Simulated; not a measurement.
## Defects and dopants in LaGa2

Calculated with a plane-wave PAW code (scalar-relativistic, PAW set soft_2), not measured. The host crystal, relaxed (Kohn–Sham gap 0.00 eV):

```xyz
3
Lattice="4.2707 0.0000 0.0000 -2.1354 3.6986 0.0000 0.0000 0.0000 4.3859" Properties=species:S:1:pos:R:3 pbc="T T T"
La    0.0000    0.0000    0.0000
Ga    0.0000    2.4657    2.1929
Ga    2.1354    1.2329    2.1929
```

Atoms are relaxed in small periodic supercells at the host's cell. Formation energies are those of the neutral defect, with atoms from and to the elements' standard states and no corrections; they are left out where an element with a U changes, an open 4f shell is known to end too high at times, atoms moved far or the cell holds a carrier in a band. Distances are those to the atoms of the nearest element, out to 1.25 times the shortest (mean and range); atoms of other elements can lie among them. They are left out where the atom moved off its site or the cell is too small to hold the shell. Moments under 0.05 μB aren't shown.

```
         defect  method  host atoms  formation energy (eV)  nearest element, host → defect (Å)  notes
La interstitial  PBEsol          24                      –                                   –  c d e
Lu on a Ga site  PBEsol          24                      –                                   –    b d
     Ga vacancy  PBEsol          24                      ?                                   ?      d
     La vacancy  PBEsol          24                   4.34                  12 Ga: 3.30 → 3.33      a
```

Notes: a, atoms kept the symmetry of the start, so a distorted state could lie lower; b, atoms moved by 0.8 Å or more, so the name tells the start and not the end, and no energy is given; c, most atoms moved far, the host may distort by itself; d, one start alone; e, one start site alone, and another structure may lie lower.

Fill in the withheld row.

formation energy (eV): 2.10; nearest element, host → defect (Å): 3 Ga: 2.47 → 2.43.

Caveats: small cells.

Wall times, where recorded: PBEsol cell relaxation (4 runs, 3 atoms), 5.3 to 6.1 s each; PBEsol single point (4 runs, 24 atoms), 6.4 to 13 s each; PBEsol relaxation (4 runs, 23 to 25 atoms), 29 s to 12 min each. They ran on 8 threads of various Arm Neoverse and Intel Xeon processors. Launch command: `dft run input.yaml --threads 8 --pin off --max-ram 14336MiB --backend cpu --events-out ev --progress --plain --runs-dir out`. Each time covers all that its run computed. The machines were shared, and the program was a development build.
